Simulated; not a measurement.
AlBP2 as one 8-atom ordering (P-4m2) on the zincblende lattice was put through the program (plane waves). The cell was relaxed beforehand with r2SCAN.

The cell:
```cif
data_structure
_symmetry_space_group_name_H-M 'P 1'
_symmetry_Int_Tables_number 1
_cell_length_a 3.4956
_cell_length_b 3.4956
_cell_length_c 10.3588
_cell_angle_alpha 90.000
_cell_angle_beta 90.000
_cell_angle_gamma 90.000
_cell_volume 126.58
loop_
_atom_site_label
_atom_site_type_symbol
_atom_site_fract_x
_atom_site_fract_y
_atom_site_fract_z
_atom_site_occupancy
B1 B 0.50000 0.00000 0.89474 1
P1 P 0.50000 0.50000 0.00000 1
B2 B 0.00000 0.50000 0.10526 1
P2 P 0.00000 0.00000 0.21011 1
Al1 Al 0.50000 0.00000 0.35650 1
P3 P 0.50000 0.50000 0.50000 1
Al2 Al 0.00000 0.50000 0.64350 1
P4 P 0.00000 0.00000 0.78989 1
```

The log, with set-up remarks and timings taken out:
```
scf.n_extra_bands = 6 over 16 filled bands (N_el = 32.0): the run solves 22 bands
Functional definition: PBE
Crystal: 8 atoms, lattice volume = 126.579 Å³
Basis set: ecut = 420 eV, 2455 PW (Γ)
Symmetry: 8 space group operations
Space group: P-4m2 (ITA 115)
k-points: 45 of 256 (time reversal used)
preconditioner: auto → Resta (q_TF=auto, 2.169 Å⁻¹)  ε∞=5.5  [insulator: Δε(μ)=0.637 eV  σ=0.020 eV  ℏωp=18.7 eV]
SCF 1 converged in 6 iterations: F = -4411.939867 eV  dr2 = 3.88e-8
NSCF: frozen V_eff on 93 k-points
Free energy (F): -4411.939867 eV
Fermi energy:    7.635248 eV
--- Forces (eV/Å), atoms counted from 1 ---
  atom   1  B       0.00000      0.00000    -0.01525
  atom   2  P       0.00000      0.00000      0.00000
  atom   3  B       0.00000      0.00000      0.01525
  atom   4  P       0.00000      0.00000    -0.15264
  atom   5  Al      0.00000      0.00000    -0.00211
  atom   6  P       0.00000      0.00000      0.00000
  atom   7  Al      0.00000      0.00000      0.00211
  atom   8  P       0.00000      0.00000      0.15264
--- Stress (GPa, compression-positive) ---
        0.978663       0.000000       0.000000
        0.000000       0.978663       0.000000
        0.000000       0.000000       1.513585
  P = ⅓ Tr σ = 1.1570 GPa (11.570 kbar)
--- Band table (eV; the first three rows and the last of 45) ---
  k-point 0: bands = […, 4.7224, 5.8709, 5.8709, 6.7981, 7.3267, 7.3267, 7.9381, 8.1453, 9.2746, 9.2840, …]
  k-point 1: bands = […, 4.6859, 5.9790, 5.9790, 6.4458, 7.2023, 7.2023, 7.9574, 8.1215, 9.2052, 9.4719, …]
  k-point 2: bands = […, 5.1080, 5.8865, 6.1028, 6.1028, 7.0619, 7.0619, 7.9898, 8.0830, 9.2045, 9.7736, …]
  k-point 44: bands = […, 2.9198, 3.0103, 3.5687, 3.5687, 3.5922, 3.6752, 8.5889, 9.4394, 9.5388, 9.7080, …]
```

Problem. Which of these blocks stood in the input: relax, gw, phonons, dielectric, magnetization (spin_orbit)?

Solution. None of them. A single point prints forces and stress when the output block asks for them.

Problem. Which k mesh was typed?

Solution. 8×8×4, Γ-centred. The answer isn't unique; the calculation gave this one.

Problem. How were the bands filled?

Solution. With smearing of width σ = 0.02 eV (Fermi-Dirac in this run).

Run as `dft run input.yaml --threads 4 --pin off --max-ram 6451MiB --backend cpu --events-out ev --progress --plain --runs-dir out`. It took 8 s on 4 threads of Arm Neoverse V1, on a shared host, load about 0.9 per core; peak host memory 0.47 GiB.

Note: simulated data, non-magnetic, for a generated structure that need not be the stable one.
